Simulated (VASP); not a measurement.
# CdTe: G0W0 levels extrapolated to a complete basis

CdTe, F-43m (no. 216), 2 atoms in the cell. PBE, G0W0 extrapolated in the basis; PAW potentials Te_GW, Cd_sv_GW (PBE set).

GW scheme: G0W0; Iterations: 1; Response cutoff over orbital cutoff: 0.5; Orbital cutoffs (eV): (350 400 460); Frequency points: 48.

## Input

INCAR.step1:
```
ALGO     = Normal         # electronic algorithm
EDIFF    = 1E-8           # SCF threshold, eV
ENCUT    = 350            # plane-wave cutoff, eV
GGA      = PE             # functional
ISMEAR   = 0              # smearing method
LASPH    = T              # aspherical terms in the spheres
LCHARG   = F              # write CHGCAR
LREAL    = F              # projectors in reciprocal space
LWAVE    = T              # write WAVECAR
NELM     = 150            # most SCF steps
PREC     = Accurate       # precision mode
SIGMA    = 0.05           # smearing width, eV
```

INCAR.step2, as INCAR.step1 but for:
```
- ALGO = Normal
- NELM = 150
+ ALGO = Exact
+ ISTART = 1
+ LOPTICS = T
+ NBANDS = 982
+ NELM = 1
```

INCAR.step3:
```
ALGO     = EVGW0          # electronic algorithm
ENCUT    = 350            # plane-wave cutoff, eV
ENCUTGW  = 175            # cutoff of the response function
GGA      = PE             # functional
ISMEAR   = 0              # smearing method
ISTART   = 1            
LASPH    = T              # aspherical terms in the spheres
LCHARG   = F              # write CHGCAR
LREAL    = F              # projectors in reciprocal space
LWAVE    = F              # write WAVECAR
NBANDS   = 984            # bands
NBANDSGW = 17           
NELMGW   = 1            
NOMEGA   = 48             # frequency points
PREC     = Accurate       # precision mode
PRECFOCK = Fast         
SIGMA    = 0.05           # smearing width, eV
```

INCAR.step4:
```
ALGO     = Normal         # electronic algorithm
EDIFF    = 1E-8           # SCF threshold, eV
ENCUT    = 400            # plane-wave cutoff, eV
GGA      = PE             # functional
ISMEAR   = 0              # smearing method
LASPH    = T              # aspherical terms in the spheres
LCHARG   = F              # write CHGCAR
LREAL    = F              # projectors in reciprocal space
LWAVE    = T              # write WAVECAR
NELM     = 150            # most SCF steps
PREC     = Accurate       # precision mode
SIGMA    = 0.05           # smearing width, eV
```

INCAR.step5, as INCAR.step4 but for:
```
- ALGO = Normal
- NELM = 150
+ ALGO = Exact
+ ISTART = 1
+ LOPTICS = T
+ NBANDS = 1243
+ NELM = 1
```

INCAR.step6:
```
ALGO     = EVGW0          # electronic algorithm
ENCUT    = 400            # plane-wave cutoff, eV
ENCUTGW  = 200            # cutoff of the response function
GGA      = PE             # functional
ISMEAR   = 0              # smearing method
ISTART   = 1            
LASPH    = T              # aspherical terms in the spheres
LCHARG   = F              # write CHGCAR
LREAL    = F              # projectors in reciprocal space
LWAVE    = F              # write WAVECAR
NBANDS   = 1244           # bands
NBANDSGW = 17           
NELMGW   = 1            
NOMEGA   = 48             # frequency points
PREC     = Accurate       # precision mode
PRECFOCK = Fast         
SIGMA    = 0.05           # smearing width, eV
```

INCAR.step7:
```
ALGO     = Normal         # electronic algorithm
EDIFF    = 1E-8           # SCF threshold, eV
ENCUT    = 460            # plane-wave cutoff, eV
GGA      = PE             # functional
ISMEAR   = 0              # smearing method
LASPH    = T              # aspherical terms in the spheres
LCHARG   = F              # write CHGCAR
LREAL    = F              # projectors in reciprocal space
LWAVE    = T              # write WAVECAR
NELM     = 150            # most SCF steps
PREC     = Accurate       # precision mode
SIGMA    = 0.05           # smearing width, eV
```

INCAR.step8, as INCAR.step7 but for:
```
- ALGO = Normal
- NELM = 150
+ ALGO = Exact
+ ISTART = 1
+ LOPTICS = T
+ NBANDS = 1476
+ NELM = 1
```

INCAR.step9, as INCAR.step8 but for:
```
- ALGO = Exact
- EDIFF = 1E-8
- LOPTICS = T
- LWAVE = T
- NELM = 1
+ ALGO = EVGW0
+ ENCUTGW = 230
+ LWAVE = F
+ NBANDSGW = 17
+ NELMGW = 1
+ NOMEGA = 48
+ PRECFOCK = Fast
```

KPOINTS:
```
k-points
0
Gamma
  2 2 2
```

POSCAR:
```
CdTe
1.0
    0.0000000000      3.2050000000      3.2050000000
    3.2050000000      0.0000000000      3.2050000000
    3.2050000000      3.2050000000      0.0000000000
Te Cd
1 1
Direct
    0.7500000000      0.7500000000      0.7500000000
    0.0000000000      0.0000000000      0.0000000000
```

Commands (each step's output is kept before the next begins):
```
cat potpaw_PBE.64/Te_GW/POTCAR potpaw_PBE.64/Cd_sv_GW/POTCAR > POTCAR
cp INCAR.step1 INCAR
mpirun -np 4 vasp_std > vasp.out
cp INCAR.step2 INCAR
mpirun -np 4 vasp_std > vasp.out
cp INCAR.step3 INCAR
mpirun -np 4 vasp_std > vasp.out
rm WAVECAR CHG WAVEDER
cp INCAR.step4 INCAR
mpirun -np 4 vasp_std > vasp.out
cp INCAR.step5 INCAR
mpirun -np 4 vasp_std > vasp.out
cp INCAR.step6 INCAR
mpirun -np 4 vasp_std > vasp.out
rm WAVECAR CHG WAVEDER
cp INCAR.step7 INCAR
mpirun -np 4 vasp_std > vasp.out
cp INCAR.step8 INCAR
mpirun -np 4 vasp_std > vasp.out
cp INCAR.step9 INCAR
mpirun -np 4 vasp_std > vasp.out
```

## Result

- Gap on the mesh, extrapolated (eV): 1.83
- Gap at the zone centre, extrapolated (eV): 1.83
- Shift of the valence top, extrapolated (eV): -0.98
- Shift of the conduction bottom, extrapolated (eV): 0.09
- Largest miss of the line in the mesh gap (eV): 0.002

Levels against the basis:

| orbital cutoff (eV) | plane waves | bands | gap (eV) | gap at the zone centre (eV) | shift of the valence top (eV) | shift of the conduction bottom (eV) |
|---|---|---|---|---|---|---|
| 350 | 982 | 984 | 1.784 | 1.784 | -0.811 | 0.227 |
| 400 | 1243 | 1244 | 1.792 | 1.792 | -0.838 | 0.203 |
| 460 | 1476 | 1476 | 1.802 | 1.802 | -0.871 | 0.179 |

Limits: spin-orbit coupling is left out, which can change the gap by several tenths of an eV or more with Te; only the basis is extrapolated; the 2 × 2 × 2 mesh is far from converged.

VASP 6.6.1 took 242 s on 4 cores (Intel Xeon Platinum 8259CL @ 2.50GHz (Skylake/Cascade Lake)), a shared host.
